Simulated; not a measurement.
## RbBr, a known structure type with other elements, at an estimated volume

```xyz
2
Lattice="0.0000 3.5331 3.5331 3.5331 0.0000 3.5331 3.5331 3.5331 0.0000" Properties=species:S:1:pos:R:3 pbc="T T T"
Rb    0.0000    0.0000    0.0000
Br    3.5331    3.5331    3.5331
```

Method: PBE, no spin polarisation; PAW, plane waves to 420 eV, 6×6×6 Γ-centred mesh, fermi-dirac occupations (width 0.1 eV), atoms fixed.

Task: Are the atoms at rest?

Result: The forces vanish by the symmetry of the sites.

Task: What is the formation energy?

Result: -1.77 eV an atom against the elements' usual phases (free molecules for gases, crystals otherwise, with no correction for O₂ or N₂), so it is bound against them; other compounds may still compete. Relaxing would lower it.

Task: What does the stress say?

Result: The pressure is -0.2 GPa (compression positive), so with the atoms held at these fractions the cell is close to zero pressure.

Task: Describe some of the short contacts.

Result: Rb–Br at 3.53 Å: least valence density 0.06 e/Å³ and ELF 0.04 there, a closed-shell (ionic or weak) contact. Both are smooth PAW fields, read partly inside the augmentation spheres.

Task: What is the band gap?

Result: The gap is 4.14 eV, direct at the points sampled. A semilocal functional usually gives too small a gap.

Origin: a known structure type with other elements, at an estimated volume, so it need not be a known compound.

The run behind this (2 atoms in its input) took 9.8 s on one thread (processor not recorded). The program was a development build.
